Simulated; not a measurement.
Computed with an electronic-structure code, DFT PBE, scalar-relativistic, plane waves, PAW. Cutoff 420 eV, Γ-centred meshes of about 0.25 Å⁻¹ or finer for metals and 0.3 Å⁻¹ for insulators (2π included), Gaussian smearing. Collinear spin where magnetic atoms keep a moment.

Relaxed structures of MnGe5, with energies over the first row. Coordination counts Ge atoms around Mn (those within 1.25 times the shortest such distance or 1.15 times the sum of covalent radii, 1.27 where that leaves under three).

| # | form | sites | V (Å³/atom) | coordination | ΔE (meV/atom) | moments |
| --- | --- | --- | --- | --- | --- | --- |
| 1 | I4/mcm | Mn 4a; Ge 16l, 4c | 17.1 | Mn 10 | 0 | ferromagnetic moments up to 1.1 μB |
| 2 | P4/mmm | Mn 1a; Ge 4i, 1d | 19.2 | Mn 8 | 60 | ferromagnetic moments up to 2.3 μB |

A further structure, relaxed alike (ferromagnetic moments up to 3.4 μB):

```
Mn Ge
1.0
     4.90904    0.00000    0.00000
    -2.45452    4.25135    0.00000
     0.00000    0.00000    5.26040
Mn Ge
1 5
Cartesian
  0.0000 0.0000 0.0000
  0.0000 2.8342 0.0000
  0.0000 2.8342 2.6302
  2.4545 1.4171 2.6302
  2.4545 1.4171 0.0000
  0.0000 0.0000 2.6302
```

Task: Where does it fall in the ranking, and at what energy?

Result: It is the highest, 166 meV/atom above row 1, with space group P6/mmm (No. 191) and 18.3 Å³/atom. Counting Ge atoms around Mn, this cell has Mn 8 and row 1 has Mn 10. This cell holds Ge–Ge chains (shortest 2.63 Å); in row 1 the shortest Ge–Ge distance is 2.69 Å, near bonding range too. Mn is surrounded by 2 Ge at 2.63 Å and 6 Ge at 2.83 Å; Ge on a site of symmetry -6m2 has 2 Ge at 2.63 Å, 3 Mn at 2.83 Å and 3 Ge at 2.83 Å; Ge on a second site of symmetry -6m2 has 2 Ge at 2.63 Å and 6 Ge at 2.83 Å; Ge on a site of symmetry 6/mmm is surrounded by 2 Mn at 2.63 Å and 6 Ge at 2.83 Å.

Even the lowest cell shown lies +0.13 eV/atom against the elements' standard structures at this level. The magnetic state reached may not be the lowest. Cells relaxed within their symmetry can be saddle points. Some candidate types were left out of the draw beforehand, so a known form may be missing.

Time and hardware: 3 of the runs behind this (PBE cell relaxation; inputs of 6 to 12 atoms) needed 2.6 to 16 min of wall time each, on one thread of Arm Neoverse V2. Launch command: `dft run input.yaml --threads 1 --pin off --max-ram 2560MiB --backend cpu --events-out ev --progress --plain --runs-dir out`. The hosts were shared, and the program was a development build.
